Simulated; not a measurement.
Method: DFT PBE, scalar-relativistic, plane waves, PAW. Cutoff 420 eV, Γ-centred meshes of about 0.25 Å⁻¹ or finer for metals and 0.3 Å⁻¹ for insulators (2π included), Gaussian smearing. No spin polarisation.

These are static total energies at zero pressure.

Two relaxed structures of AlAs4:

A.

```xyz
10
Lattice="5.3476 0.0000 0.0000 0.0000 5.3813 0.0000 -1.5540 0.0000 7.5928" Properties=species:S:1:pos:R:3 pbc="T T T"
Al   -0.7770    2.6907    3.7964
Al    0.0000    0.0000    0.0000
As    3.0450    1.6772    5.7234
As    1.0891    0.8220    4.4142
As    0.7486    3.7041    1.8694
As    2.7044    4.5593    3.1786
As    3.8220    1.0135    1.9270
As    1.8661    1.8686    0.6178
As   -0.0284    4.3679    5.6659
As    1.9274    3.5127    6.9750
```

B.

```xyz
10
Lattice="2.3937 -5.3302 0.0000 2.3937 5.3302 0.0000 0.0000 0.0000 9.1408" Properties=species:S:1:pos:R:3 pbc="T T T"
Al    2.3937    0.0000    0.0000
Al    0.0000    0.0000    4.5704
As    1.7077    1.5503    3.5269
As    3.0797    1.5503    5.6140
As    1.7077   -1.5503    5.6140
As    3.0797   -1.5503    3.5269
As    1.7077    3.7800    8.0973
As    3.0797    3.7800    1.0435
As    1.7077   -3.7800    1.0435
As    3.0797   -3.7800    8.0973
```

Problem. Which would you expect to be lower, and how large is the difference?

Solution. A is lower, by 40 meV/atom. A has space group P2_1/c (No. 14), 21.8 Å³/atom and no gap on its mesh; B has space group Ccce (No. 68), 23.3 Å³/atom and no gap. Counting As atoms around Al (those within 1.25 times the shortest such distance or 1.15 times the sum of covalent radii, 1.27 where that leaves under three), A has Al 6 and B has Al 4. A holds As–As nets (shortest 2.49 Å); B holds As–As chains (shortest 2.45 Å). In A, Al has 6 As at 2.62–2.71 Å; As on its first site has 2 As at 2.49–2.50 Å and 2 Al at 2.62–2.66 Å; As on its second site has 3 As at 2.49–2.62 Å and 1 Al at 2.71 Å. In B, Al has 4 As at 2.53 Å; As is surrounded by 2 As at 2.45–2.50 Å and 1 Al at 2.53 Å. Both come from trial cells of a structure search, whose lowest cell (P-3m1, 26.1 Å³/atom) lies 42 meV/atom below the lower of the two.

No dispersion correction is applied, so the spacing and binding between layers, chains or molecules are poorly described (Ccce), and this can change margins and order among such cells. Cells relaxed within their symmetry can be saddle points. Some candidate types were left out of the draw beforehand, so a known form may be missing.

Cost: 3 of the runs behind this (PBE cell relaxation; inputs of 10 atoms) took 93 s to 13 min of wall time each, on one thread of Arm Neoverse V2. Launch command: `dft run input.yaml --threads 1 --pin off --max-ram 2560MiB --backend cpu --events-out ev --progress --plain --runs-dir out`. The hosts were shared, and the program was a development build.
